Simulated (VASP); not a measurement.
# CoO: DFT+U with U raised in steps, by symmetry

CoO, R3m (no. 160), 4 atoms in the cell. PBE, DFT+U, U raised in steps; PAW potentials Co, O (PBE set).

| Symmetry (ISYM) | U at once less U in steps (meV/atom) | Gap with U at once (eV) | Time (s) |
|---|---|---|---|
| 0 | 0.0 | 0.81 | 385 |
| 2 | 0.0 | 0.81 | 136 |

Limits: this is another structure than the stable one of the compound; one magnetic order was run, so the gaps needn't be those of the ground state; other fillings of the same shell may lie lower.

## Input of the first row

INCAR.step1:
```
SYSTEM = CoO
PREC = Accurate
ENCUT = 520
EDIFF = 1E-6
NELM = 200
ALGO = Normal
ISMEAR = 0
SIGMA = 0.05
LREAL = .False.
LASPH = .True.
LMAXMIX = 4
LORBIT = 11
LWAVE = .True.
LCHARG = .True.
GGA = PE
ISPIN = 2
MAGMOM = 3 3 0 0
ISYM = 0
AMIX = 0.2
BMIX = 1E-4
AMIX_MAG = 0.8
BMIX_MAG = 1E-4
LDAU = .True.
LDAUTYPE = 2
LDAUL = 2 -1
LDAUU = 0 0
LDAUJ = 0 0
LDAUPRINT = 1
```

INCAR.step2, as INCAR.step1 but for:
```
- LDAUU = 0 0
+ LDAUU = 1 0
+ ISTART = 1
+ ICHARG = 1
```

INCAR.step3, as INCAR.step2 but for:
```
- LDAUU = 1 0
+ LDAUU = 2 0
```

INCAR.step4 to INCAR.step6 change the same tag again: LDAUU = 3 0, 4 0, 5 0.

INCAR.step7, as INCAR.step6 but for:
```
- LWAVE = .True.
- LCHARG = .True.
- ISTART = 1
- ICHARG = 1
+ LWAVE = .False.
+ LCHARG = .False.
```

KPOINTS:
```
k-points
0
Gamma
  7 7 7
```

POSCAR:
```
CoO
1.0
    1.6022198417     -2.7751261707      0.0000000000
    1.6022198417      2.7751261707      0.0000000000
    0.0000000000      1.8500841138      5.1329417806
Co O
2 2
Direct
    0.4994891600      0.5005108400      0.4984674800
    0.9994891600      0.0005108400      0.9984674800
    0.3755105150      0.6244894850      0.1265315450
    0.8755105150      0.1244894850      0.6265315450
```

Commands (each step's output is kept before the next begins):
```
cat potpaw_PBE.64/Co/POTCAR potpaw_PBE.64/O/POTCAR > POTCAR
cp INCAR.step1 INCAR
mpirun -np 4 vasp_std > vasp.out
cp INCAR.step2 INCAR
mpirun -np 4 vasp_std > vasp.out
cp INCAR.step3 INCAR
mpirun -np 4 vasp_std > vasp.out
cp INCAR.step4 INCAR
mpirun -np 4 vasp_std > vasp.out
cp INCAR.step5 INCAR
mpirun -np 4 vasp_std > vasp.out
cp INCAR.step6 INCAR
mpirun -np 4 vasp_std > vasp.out
rm WAVECAR CHGCAR CHG
cp INCAR.step7 INCAR
mpirun -np 4 vasp_std > vasp.out
```

Changes of the last row against the first:
```
(all steps)
- ISYM = 0
+ ISYM = 2
```

VASP 6.6.1 took 385 s on 4 cores (Intel Xeon Platinum 8488C (Sapphire Rapids)), a shared host.
